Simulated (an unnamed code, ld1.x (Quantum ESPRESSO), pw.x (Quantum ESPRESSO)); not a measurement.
**Equation-of-state test of one TM potential (Nb (Z = 41))**

- Element: Nb (Z = 41)
- Generator: ld1.x (Quantum ESPRESSO) 7.5
- Type: norm-conserving Troullier–Martins (Kleinman–Bylander form)
- Functional: PBE
- Relativity: scalar-relativistic
- Frozen core: [Kr]
- Valence charge: 5
- Reference configuration: 4d4 5s1 5p0
- Partial waves: 5s (bound): rc 2.60 bohr; 5p (bound, empty): rc 4.20 bohr; 4d (bound): rc 2.40 bohr
- Local potential: the d channel
- Core correction: none

Atomic tests: cutoffs needed: 30 Ry and 35 Ry (the cutoffs (Ry, on a coarse ladder) from which the occupation-weighted sum of valence levels, in a spherical-Bessel basis at the reference potential, stays within 10 and 1 mRy of its value at 400 Ry); ghost test: ghost states, extra bound levels that the all-electron valence spectrum of the same l lacks: s at -49.0 eV, p at -10.1 eV; a true bound ghost makes a file unfit for plane-wave use (spherical-Bessel basis up to 400 Ry, 20 bohr box); largest excitation error: +135 meV (all-electron minus pseudo) for 4d2 5s0 5p0, out of 7 test configurations.

Crystal test: bcc Nb in pw.x 7.5, no spin, 14³ k-points, Fermi–Dirac smearing 0.01 Ry, cutoffs 45/180 Ry. The reference is all-electron LAPW (unnamed code) with the same functional, mesh and smearing; V0 and B0 come from Birch–Murnaghan fits to the pressures at five volumes. Errors are pseudo minus all-electron; Δ is the rms difference of the E(V) curves that follow from these fits, minima aligned, over ±6 % about the mean V0. Mesh and smearing are coarse, so the numbers serve the comparison and aren't converged zero-temperature values; the lattice is a test structure that the element need not adopt.

```csv
V (Å³/atom),P all-electron (GPa),P pseudo (GPa)
17.270,9.63,96.96
17.725,4.62,90.07
18.179,0.16,83.67
18.633,-3.83,77.73
19.088,-7.38,72.21
```

All-electron: a0 = 3.314 Å (V0 = 18.20 Å³/atom), B0 = 167.9 GPa.

Pseudopotential: mean pressure error (GPa): +83.49. The pressure does not cross zero within the volumes sampled, so no fit is given. The largest radius (4.20 bohr) exceeds half the bond length (2.71 bohr), so the spheres overlap, which is one possible source of error among others. This is a poor potential for the solid. Note: ghost states, extra bound levels that the all-electron valence spectrum of the same l lacks: s at -49.0 eV, p at -10.1 eV. A true bound ghost makes a file unfit for plane-wave use.

**Question.** At the middle volume, how do free energy and pressure move when the wave cutoff is lowered (ecutrho kept at four times it)?

**Answer.**

```csv
cutoff (Ry),shift of F (meV/atom),shift of P (GPa)
20,+358.2,-14.61
27,+75.5,+0.82
36,+45.7,+0.32
```

The run at the middle volume (104 k-points, 9 iterations) took about 8.6 s on one core of a shared host (Neoverse-V1, 32 threads, 247 GiB, load 20).
